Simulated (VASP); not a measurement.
# NC5H5 in VASP: relaxation of the atoms with PBE+D3(BJ)

Aim: the relaxation of the atoms of NC5H5 with PBE+D3(BJ).

All numbers are computed with VASP 6.6.1; they aren't measurements. Logs are shortened: lines on timing, memory, paths and dates and some standing lists are left out, and cuts for length are marked.

## (1) The molecule as given

The cell holds a molecule in a box, 11 atoms: a = 14.830 Å, b = 15.330 Å, c = 15.830 Å, α = 90.00°, β = 90.00°, γ = 90.00°.

## (2) Relaxation of the atoms, PBE+D3(BJ)

Contents of INCAR:

```
PREC     = Accurate       # precision mode
ENCUT    = 400            # plane-wave cutoff, eV
EDIFF    = 1E-6           # SCF threshold, eV
ISMEAR   = 0              # smearing method
SIGMA    = 0.01           # smearing width, eV
LREAL    = F              # projectors in reciprocal space
LASPH    = T              # aspherical terms in the spheres
NELM     = 100            # most SCF steps
ALGO     = Normal         # electronic algorithm
ISIF     = 2              # what is computed and relaxed
LWAVE    = F              # write WAVECAR
LCHARG   = F              # write CHGCAR
GGA      = PE             # functional
IVDW     = 12             # dispersion correction
IBRION   = 2              # ionic algorithm
NSW      = 120            # ionic steps
EDIFFG   = -0.03          # ionic threshold
ISYM     = 0
```

Contents of KPOINTS:

```
Automatic mesh
0
Gamma
  1 1 1
```

Contents of POSCAR:

```
H5C5N
1.0
   14.8295939816      0.0000000000      0.0000000000
    0.0000000000     15.3295939816      0.0000000000
    0.0000000000      0.0000000000     15.8295939816
N C H
1 5 5
Selective dynamics
Direct
    0.5211232515      0.5059623167      0.5981024820  F F F
    0.5822309778      0.5303204277      0.5420916836  T T T
    0.5674052314      0.5292779632      0.4555871393  T T T
    0.4841730823      0.5012370616      0.4264891399  T T T
    0.4197714218      0.4756093648      0.4848703280  T T T
    0.4418870560      0.4792922378      0.5699305795  T T T
    0.6460550341      0.5516524843      0.5680634764  T T T
    0.6194700819      0.5498005649      0.4122949075  T T T
    0.4697694751      0.4993844366      0.3595795771  T T T
    0.3540986942      0.4533365849      0.4649330776  T T T
    0.3940156939      0.4600048724      0.6180576092  T T T
```

Potentials or basis: VASP PAW PBE potentials, release 64 (N, C, H).

Run with:

```bash
$ cat potpaw_PBE.64/N/POTCAR potpaw_PBE.64/C/POTCAR potpaw_PBE.64/H/POTCAR > POTCAR
$ mpirun -np 1 vasp_gam > vasp.out
```

OUTCAR:

```text
PREC = Accurate
   ENCUT = 400
   EDIFF = 1E-6
   ISMEAR = 0
   LREAL = F
   LASPH = T
   NELM = 100
   ISIF = 2
   GGA = PE
   IVDW = 12
   IBRION = 2
   NSW = 120
   EDIFFG = -0.03
   ISYM = 0
 IVDW          = 12

 ion  position               nearest neighbor table
   1  0.521  0.506  0.598-   2 1.32   6 1.32
   2  0.582  0.530  0.542-   7 1.08   1 1.32   3 1.39
   3  0.567  0.529  0.456-   8 1.08   4 1.39   2 1.39
   4  0.484  0.501  0.426-   9 1.08   3 1.39   5 1.39
   5  0.420  0.476  0.485-  10 1.08   4 1.39   6 1.39
   6  0.442  0.479  0.570-  11 1.08   1 1.32   5 1.39
   7  0.646  0.552  0.568-   2 1.08
   8  0.619  0.550  0.412-   3 1.08
   9  0.470  0.499  0.360-   4 1.08
  10  0.354  0.453  0.465-   5 1.08
  11  0.394  0.460  0.618-   6 1.08

IMPORTANT INFORMATION: All symmetrisations will be switched off!
NOSYMM: (Re-)initialisation of all symmetry stuff for point group C_1.

----------------------------------------------------------------------------------------

                                     Primitive cell

  volume of cell :    3598.5678

  direct lattice vectors                    reciprocal lattice vectors
    14.829593982  0.000000000  0.000000000     0.067432730  0.000000000  0.000000000
     0.000000000 15.329593982  0.000000000     0.000000000  0.065233300  0.000000000
     0.000000000  0.000000000 15.829593982     0.000000000  0.000000000  0.063172814

  length of vectors
    14.829593982 15.329593982 15.829593982     0.067432730  0.065233300  0.063172814

  position of ions in fractional coordinates (direct lattice)
     0.521123252  0.505962317  0.598102482
     0.582230978  0.530320428  0.542091684
     0.567405231  0.529277963  0.455587139
     0.484173082  0.501237062  0.426489140
     0.419771422  0.475609365  0.484870328
     0.441887056  0.479292238  0.569930580
     0.646055034  0.551652484  0.568063476
     0.619470082  0.549800565  0.412294907
     0.469769475  0.499384437  0.359579577
     0.354098694  0.453336585  0.464933078
     0.394015694  0.460004872  0.618057609

  ion indices of the primitive-cell ions
   primitive index   ion index
                 1           1
                 2           2
                 3           3
                 4           4
                 5           5
                 6           6
                 7           7
                 8           8
                 9           9
                10          10
                11          11

----------------------------------------------------------------------------------------

 KPOINTS: Automatic mesh

Automatic generation of k-mesh.
 Grid dimensions read from file:
 generate k-points for:    1    1    1

 Generating k-lattice:

  Cartesian coordinates                     Fractional coordinates (reciprocal lattice)
     0.067432730  0.000000000  0.000000000     1.000000000  0.000000000  0.000000000
     0.000000000  0.065233300  0.000000000     0.000000000  1.000000000  0.000000000
     0.000000000  0.000000000  0.063172814     0.000000000  0.000000000  1.000000000

  Length of vectors
     0.067432730  0.065233300  0.063172814

  Shift w.r.t. Gamma in fractional coordinates (k-lattice)
     0.000000000  0.000000000  0.000000000

 Subroutine IBZKPT returns following result:
 ===========================================

 Found      1 irreducible k-points:

 Following reciprocal coordinates:
            Coordinates               Weight
  0.000000  0.000000  0.000000      1.000000
   k-points           NKPTS =      1   k-points in BZ     NKDIM =      1   number of bands    NBANDS=     21
   number of dos      NEDOS =    301   number of ions     NIONS =     11
   total plane-waves  NPLWV = ******
   dimension x,y,z NGX =    98 NGY =  100 NGZ =  108
   dimension x,y,z NGXF=   196 NGYF=  200 NGZF=  216
   ions per type =               1   5   5
   NGX,Y,Z   is equivalent  to a cutoff of  10.99, 10.84, 11.34 a.u.
   NGXF,Y,Z  is equivalent  to a cutoff of  21.97, 21.69, 22.68 a.u.
 SYSTEM =  unknown system
   PREC   = accura    normal or accurate (medium, high low for compatibility)
   ISTART =      0    job   : 0-new  1-cont  2-samecut
   ICHARG =      2    charge: 1-file 2-atom 10-const
   ISPIN  =      1    spin polarized calculation?
   LNONCOLLINEAR =      F non collinear calculations
   LSORBIT =      F    spin-orbit coupling
   LASPH  =      T    aspherical Exc in radial PAW
   ENCUT  =  400.0 eV  29.40 Ry    5.42 a.u.  24.18 25.00 25.81*2*pi/ulx,y,z
   NELM   =    100;   NELMIN=  2; NELMDL= -5     # of ELM steps
   EDIFF  = 0.1E-05   stopping-criterion for ELM
   LREAL  =      F    real-space projection
   EDIFFG = -.3E-01   stopping-criterion for IOM
   NSW    =    120    number of steps for IOM
   IBRION =      2    ionic relax: 0-MD 1-quasi-New 2-CG
   NFREE  =      1    steps in history (QN), initial steepest desc. (CG)
   ISIF   =      2    stress and relaxation
   ISYM   =      0    0-nonsym 1-usesym 2-fastsym
   POTIM  = 0.5000    time-step for ionic-motion
   TEBEG  =    0.0;   TEEND  =   0.0 temperature during run
   PSTRESS=    0.0 pullay stress
   NELECT =      30.0000    total number of electrons
   NUPDOWN=      -1.0000    fix difference up-down
   EMIN   =  10.00;   EMAX   =-10.00  energy-range for DOS
   EFERMI =   0.00;   METHOD = LEGACY
   ISMEAR =     0;   SIGMA  =   0.01  broadening in eV -4-tet -1-fermi 0-gaus
   EFERMI_NEDOS =   21; number of points for ismear=-14 and -15
   IALGO  =     38    algorithm
   IMIX   =      4    mixing-type and parameters
     AMIX     =   0.40;   BMIX     =  1.00
     AMIX_MAG =   1.60;   BMIX_MAG =  1.00
  volume/ion in A,a.u.               =     327.14      2207.67
  Fermi-wavevector in a.u.,A,eV,Ry     =   0.331950  0.627294  1.499232  0.110190
  Thomas-Fermi vector in A             =   1.228542
   LORBIT       =      0    0 simple, 1 ext, 2 COOP (PROOUT), +10 PAW based schemes
   GGA     = PE    functional components
   LHFCALC =     F    Hartree Fock is set to
   AEXX    =    0.0000 exact exchange contribution
   IVDW    =    12    specifies the selected vdW correction
   LEPSILON=     F    determine dielectric tensor
   LRPA    =     F    only Hartree local field effects (RPA)
 conjugate gradient relaxation of ions
 non-spin polarized calculation
 Gauss-broadening in eV      SIGMA  =   0.01
  energy-cutoff  :      400.00
  volume of cell :     3598.57
 maximum number of plane-waves:     32654
 NGX is ok and might be reduce to    98
   NGX = 49   NGY = 49   NGZ = 51

--------------------------------------- Ionic step        1  -------------------------------------------

 number of electron      30.0000000 magnetization

 Free energy of the ion-electron system (eV)
  ---------------------------------------------------
  ext. energy  EPLUGINS =         0.00000000
  ---------------------------------------------------
  free energy    TOTEN  =       -71.21139270 eV

  energy without entropy =      -71.21139270  energy(sigma->0) =      -71.21139270

------------------------ aborting loop because EDIFF is reached ----------------------------------------

 Edisp (eV)   -0.27144

 E8    (eV) :    -0.0823

  FORCE on cell =-STRESS in cart. coord.  units (eV):
  Direction    XX          YY          ZZ          XY          YZ          ZX
  --------------------------------------------------------------------------------------
  -------------------------------------------------------------------------------------
  Total       2.82544    -0.95503     1.98249     1.61283    -0.24714    -0.22039
  in kB       1.25796    -0.42520     0.88266     0.71807    -0.11003    -0.09812
  external pressure =        0.57 kB  Pullay stress =        0.00 kB
[... 124 lines left out ...]
  FREE ENERGIE OF THE ION-ELECTRON SYSTEM (eV)
  ---------------------------------------------------
  free  energy   TOTEN  =       -71.5065016145 eV

  energy  without entropy=      -71.5065016145  energy(sigma->0) =      -71.50650161

[... ionic steps 4 to 16 ...]

--------------------------------------- Ionic step       17  -------------------------------------------

 number of electron      30.0000000 magnetization

------------------------ aborting loop because EDIFF is reached ----------------------------------------

 Edisp (eV)   -0.27023

 E8    (eV) :    -0.0820
[... 87 lines left out ...]
  energy  without entropy=      -71.5289032825  energy(sigma->0) =      -71.52890328

--------------------------------------- Ionic step       19  -------------------------------------------

 number of electron      30.0000001 magnetization

 Free energy of the ion-electron system (eV)
  ---------------------------------------------------
  ext. energy  EPLUGINS =         0.00000000
  ---------------------------------------------------
  free energy    TOTEN  =       -71.25905653 eV

  energy without entropy =      -71.25905653  energy(sigma->0) =      -71.25905653

 E-fermi :  -5.7378     XC(G=0):  -0.4670

 val. band max:       -5.7916229783   @ k =   0.0000   0.0000   0.0000
 cond. band min:      -1.7602167404   @ k =   0.0000   0.0000   0.0000
 fundamental gap:      4.0314062378
 Fermi energy:        -5.7378338076

 k-point     1 :       0.0000    0.0000    0.0000
  band No.  band energies     occupation
      1     -23.3947      2.00000
      2     -19.8962      2.00000
      3     -18.7773      2.00000
      4     -15.4595      2.00000
      5     -15.4080      2.00000
      6     -12.9116      2.00000
[... 13 lines left out ...]
     20       0.2247      0.00000
     21       0.3722      0.00000
[... 40 lines left out ...]
  FREE ENERGIE OF THE ION-ELECTRON SYSTEM (eV)
  ---------------------------------------------------
  free  energy   TOTEN  =       -71.5292778332 eV

  energy  without entropy=      -71.5292778332  energy(sigma->0) =      -71.52927783

 reached required accuracy - stopping structural energy minimisation
```

It took 38 min on 1 thread of Intel Xeon Platinum 8259CL at 2.50GHz (Skylake/Cascade Lake), shared host; peak memory 1.6 GiB.

Results:

* Free energy: -71.5293 eV
* Energy gained by relaxing: 4.2 meV/atom
* Ionic steps: 19
* Gap between the frontier levels: 4.03 eV
* Dispersion energy per atom: -0.025 eV

Step by step:
| step | energy change (eV) | largest force (eV/Å) | pressure (GPa) |
| --- | --- | --- | --- |
| 1 | 0.0000 | 1.1239 | 0.06 |
| 2 | -0.0160 | 1.0688 | -0.03 |
| 3 | -0.0237 | 0.5770 | 0.00 |
| 4 | -0.0366 | 0.4394 | -0.06 |
| 5 | -0.0377 | 0.4578 | -0.05 |
| 6 | -0.0392 | 0.5197 | -0.05 |
| 7 | -0.0393 | 0.5050 | -0.05 |
| 8 | -0.0403 | 0.5093 | -0.06 |
| 9 | -0.0405 | 0.5105 | -0.06 |
| 10 | -0.0412 | 0.4678 | -0.06 |
| 11 | -0.0424 | 0.3406 | -0.06 |
| 12 | -0.0426 | 0.2877 | -0.06 |
| 13 | -0.0434 | 0.2371 | -0.06 |
| 14 | -0.0448 | 0.1772 | -0.06 |
| 15 | -0.0449 | 0.2003 | -0.06 |
| 16 | -0.0455 | 0.1131 | -0.06 |
| 17 | -0.0456 | 0.1590 | -0.06 |
| 18 | -0.0461 | 0.1050 | -0.06 |
| 19 | -0.0464 | 0.0103 | -0.06 |

Final structure:
```
N C H
1.0
    14.82959    0.00000    0.00000
     0.00000   15.32959    0.00000
     0.00000    0.00000   15.82959
N C H
1 5 5
Direct
  0.52112 0.50596 0.59810
  0.58268 0.53054 0.54063
  0.56742 0.52937 0.45358
  0.48368 0.50116 0.42418
  0.41894 0.47541 0.48303
  0.44087 0.47900 0.56875
  0.64767 0.55233 0.56570
  0.62020 0.55019 0.40999
  0.46915 0.49930 0.35661
  0.35248 0.45285 0.46310
  0.39156 0.45922 0.61649
```

Levels at points of the mesh, in eV from the valence-band top:
| k point | band 11 | band 12 | band 13 | band 14 | band 15 | band 16 | band 17 | band 18 | band 19 | band 20 |
| --- | --- | --- | --- | --- | --- | --- | --- | --- | --- | --- |
| (0.00, 0.00, 0.00) | -3.87 | -2.87 | -1.38 | -0.78 | 0.00 | 4.03 | 4.39 | 5.32 | 5.92 | 6.02 |

Caveat: the cutoff is under 1.25 times the usual one of these potentials, so pressure, stress and relaxed cells hold a basis-set (Pulay) error.
